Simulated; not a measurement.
This trial cell of In7O was written down by chemical analogy (R-3, No. 148). Its size is a guess.

```cif
data_structure
_symmetry_space_group_name_H-M 'R-3:H'
_symmetry_Int_Tables_number 148
_cell_length_a 8.8000
_cell_length_b 8.8000
_cell_length_c 7.9800
_cell_angle_alpha 90.000
_cell_angle_beta 90.000
_cell_angle_gamma 120.000
_cell_volume 535.18
loop_
_atom_site_label
_atom_site_type_symbol
_atom_site_symmetry_multiplicity
_atom_site_Wyckoff_symbol
_atom_site_fract_x
_atom_site_fract_y
_atom_site_fract_z
_atom_site_occupancy
In1 In 18 f 0.42860 0.28570 0.50000 1
In2 In 3 b 0.00000 0.00000 0.50000 1
O1 O 3 a 0.00000 0.00000 0.00000 1
```

Computed with DFT PBE, scalar-relativistic, plane waves, PAW. Cutoff 420 eV, Gaussian smearing, Γ-centred meshes. Cell and atoms relax first on a coarse mesh, the cell is then made exact in the group found at 0.06 to 0.08 Å, and last on a converged mesh; the steps can't lower the symmetry of their start. No spin polarisation.

A guess keeps its type if space group and coordination stay and the shape of the cell changes little (axis ratios within about 15 %, angles within 6°); the volume may change.

**Question.** Does this structure survive the relaxation?

**Answer.** It keeps its type. The symmetry stays R-3 (No. 148). The volume per atom grows by 11.6 %, from 22.3 to 24.9 Å³. The shortest distance goes from 2.34 Å (In–O) to 2.48 Å (In–O). The ratio c/a of the conventional cell changes by a factor of 1.03. Counting neighbours within 15 % of an atom's shortest distance, the start has In 1/12, O 6 and the end In 1/12, O 6.

Energies over the elements count from the elements' standard structures at the same level (O₂ as a molecule), with no fitted energy shifts.

**Question.** At what energy does it end?

**Answer.** −0.18 eV/atom.

The last run used a 6×6×6 mesh for its 8-atom cell and Gaussian smearing of 0.10 eV. A structure relaxed within its symmetry needn't be a true minimum. Another cell of the same search, in P-3m1, lies 54 meV/atom lower, so this cell isn't the stable form at this level.

In counts of neighbours, a slash parts the counts of unlike sites.

Wall-clock times with 8 atoms in the input, where recorded: PBE single point (2 runs), 31 to 33 s each; PBE cell relaxation (3 runs), 81 s to 6.9 min each. They ran on one thread of Intel Xeon at 2.5 GHz (Skylake/Cascade Lake). Launch command: `dft run input.yaml --threads 1 --pin off --max-ram 2560MiB --backend cpu --events-out ev --progress --plain --runs-dir out`. This isn't a like-for-like benchmark. The hosts were shared with other jobs. The program was a development build.
